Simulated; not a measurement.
**KLuSe2: relaxation**

Input:

```yaml
crystal:
  lattice:
    - [4.05134, 0.0, 0.0]
    - [-2.02567, 3.508569, 0.0]
    - [-2.02567, 1.169523, 7.479262]
  atoms:
    - { symbol: Lu, position: [0.5, 0.5, 0.5] }
    - { symbol: K, position: [0.0, 0.0, 0.0] }
    - { symbol: Se, position: [0.23369, 0.76631, 0.70107] }
    - { symbol: Se, position: [0.76631, 0.23369, 0.29893] }
  symmetry: { tolerance: 0.0003 }
kpoints:
  mp_grid: { grid: [7, 7, 7], shift: [0, 0, 0] }
magnetization:
  spin_polarized: false
scf:
  occupations: { method: fermi_dirac }
  lower_state_search: "off"
hamiltonian:
  pseudopotentials: { kind: paw }
  xc: pbe
basis:
  ecutwfc: 420
  fft_grid_basis: typed
relax:
  max_steps: 80
  cell: { p_target: 0.0 }
  f_tol: 0.03
output:
  forces: true
  stress: true
  eigenvalues: true
  bader: true
  populations: true
  elf: true
  write_potential: true
  volumetric_format: npy
  dos:
    e_range: [-12, 8]
    de: 0.05
    projected: { site_lists: { K: [K], Lu: [Lu], Se: [Se] } }
  write_density: true
checkpoint:
  read: saved_state
```

Launch command:

```bash
dft run input.yaml --threads 2 --pin off --max-ram 3584MiB --backend cpu --events-out ev --progress --plain --runs-dir out
```

Origin of the cell: a known structure type with other elements, at an estimated volume, so it need not be a known compound.

The smearing width isn't typed, so it takes its default of 0.1 eV.

The saved state is a converged single point of the same cell.

Steps («new basis» is an SCF on plane waves selected anew at the same cell):

| step | ΔF (meV/atom) | max force component (eV/Å) | P (GPa) | volume (Å³) | SCF iterations | step was |
| --- | --- | --- | --- | --- | --- | --- |
| 1 | 0.0 | 0.432 | 3.78 | 106.31 | 6 | accepted |
| 2 | -0.1 | 0.759 | -1.96 | 116.11 | 9 | accepted |
| 3 | -19.7 | 0.067 | -0.55 | 115.85 | 8 | accepted |
| 4 | -21.3 | 0.015 | -0.06 | 114.08 | 7 | accepted |
| 5 | -21.3 | 0.001 | -0.01 | 113.82 | 7 | accepted |
| 6 | -21.6 | 0.002 | 0.00 | 113.82 | 9 | new basis |

The starting structure.

Space group R-3m (No. 166); the run's cell has a = 4.051 Å, b = 4.051 Å, c = 7.836 Å, α = 75.02°, β = 104.98°, γ = 120.00°. Shortest distances: Lu–Se 2.78 Å, K–Se 3.24 Å.

The relaxed structure.

Space group R-3m (No. 166); the run's cell has a = 4.140 Å, b = 4.140 Å, c = 8.032 Å, α = 75.07°, β = 104.93°, γ = 120.00°. Shortest distances: Lu–Se 2.85 Å, K–Se 3.31 Å.

```yaml
crystal:
  lattice:
    - [4.13987, 0.00000, 0.00000]
    - [-2.06993, 3.58523, 0.00000]
    - [-2.06993, 1.19508, 7.66861]
  atoms:
    - { symbol: Lu, position: [0.50000, 0.50000, 0.50000] }
    - { symbol: K, position: [0.00000, 0.00000, 0.00000] }
    - { symbol: Se, position: [0.23398, 0.76602, 0.70194] }
    - { symbol: Se, position: [0.76602, 0.23398, 0.29806] }
```

```
Free energy lowered by                                                                 : 21.6 meV/atom
Volume change                                                                          : 7.06 %
Final pressure                                                                         : 0.00 GPa
Relaxation steps listed                                                                : 6
Formation energy (elements under the same functional, gases as molecules, uncorrected) : -1.709 eV/atom
Gap on the mesh                                                                        : 2.03 eV
```

Caveats: no spin-orbit coupling, though heavy elements are present; the relaxation held the start's symmetry, so the end may be a saddle point.

It ran for 67 s of wall time on 2 CPU thread(s) of a shared host, from a saved density.
